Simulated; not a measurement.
Computed with an electronic-structure code, DFT PBE, scalar-relativistic, plane waves, PAW. Settings: cutoff 420 eV, Γ-centred meshes spaced at most about 0.3 Å⁻¹, and about 0.25 Å⁻¹ or finer for metals (2π included), Gaussian smearing. No spin polarisation.

Temperature and zero-point effects are left out.

**Question.** Order these relaxed structures of Cs3Tl3N2 by energy, lowest first, with the energy over the lowest of them.
A.

```cif
data_structure
_symmetry_space_group_name_H-M 'R-3m:H'
_symmetry_Int_Tables_number 166
_cell_length_a 8.0096
_cell_length_b 8.0096
_cell_length_c 19.2490
_cell_angle_alpha 90.000
_cell_angle_beta 90.000
_cell_angle_gamma 120.000
_cell_volume 1069.45
loop_
_atom_site_label
_atom_site_type_symbol
_atom_site_symmetry_multiplicity
_atom_site_Wyckoff_symbol
_atom_site_fract_x
_atom_site_fract_y
_atom_site_fract_z
_atom_site_occupancy
Cs1 Cs 9 e 0.16667 0.33333 0.33333 1
Tl1 Tl 9 d 0.16667 0.33333 0.83333 1
N1 N 6 c 0.33333 0.66667 0.13736 1
```

B.

```cif
data_structure
_symmetry_space_group_name_H-M 'Pmmm'
_symmetry_Int_Tables_number 47
_cell_length_a 5.7113
_cell_length_b 5.8476
_cell_length_c 13.3887
_cell_angle_alpha 90.000
_cell_angle_beta 90.000
_cell_angle_gamma 90.000
_cell_volume 447.15
loop_
_atom_site_label
_atom_site_type_symbol
_atom_site_symmetry_multiplicity
_atom_site_Wyckoff_symbol
_atom_site_fract_x
_atom_site_fract_y
_atom_site_fract_z
_atom_site_occupancy
Cs1 Cs 2 t 0.50000 0.50000 0.71730 1
Cs2 Cs 1 e 0.00000 0.50000 0.00000 1
Tl1 Tl 1 g 0.00000 0.50000 0.50000 1
Tl2 Tl 1 b 0.50000 0.00000 0.00000 1
Tl3 Tl 1 d 0.50000 0.00000 0.50000 1
N1 N 2 q 0.00000 0.00000 0.95649 1
```

C.

```cif
data_structure
_symmetry_space_group_name_H-M 'P-62m'
_symmetry_Int_Tables_number 189
_cell_length_a 7.5622
_cell_length_b 7.5622
_cell_length_c 5.6221
_cell_angle_alpha 90.000
_cell_angle_beta 90.000
_cell_angle_gamma 120.000
_cell_volume 278.44
loop_
_atom_site_label
_atom_site_type_symbol
_atom_site_symmetry_multiplicity
_atom_site_Wyckoff_symbol
_atom_site_fract_x
_atom_site_fract_y
_atom_site_fract_z
_atom_site_occupancy
Cs1 Cs 3 g 0.33083 0.00000 0.50000 1
Tl1 Tl 3 f 0.64620 0.00000 0.00000 1
N1 N 2 c 0.33333 0.66667 0.00000 1
```

**Answer.** A (0 meV/atom), B (31 meV/atom), C (267 meV/atom). Forms: A R-3m; B Pmmm; C P-62m. A holds N–N pairs as short as in free N₂ molecules (shortest 1.13 Å); B holds N–N pairs (shortest 1.17 Å) (bonds between like non-metal atoms; other contacts aren't counted). All come from invented guesses. Even the lowest of the cells shown lies +0.20 eV/atom against the elements.

These runs have no spin–orbit coupling, which can matter for Tl. Cells relaxed within their symmetry can be saddle points. Some candidate types were left out of the draw beforehand, so a known form may be missing.
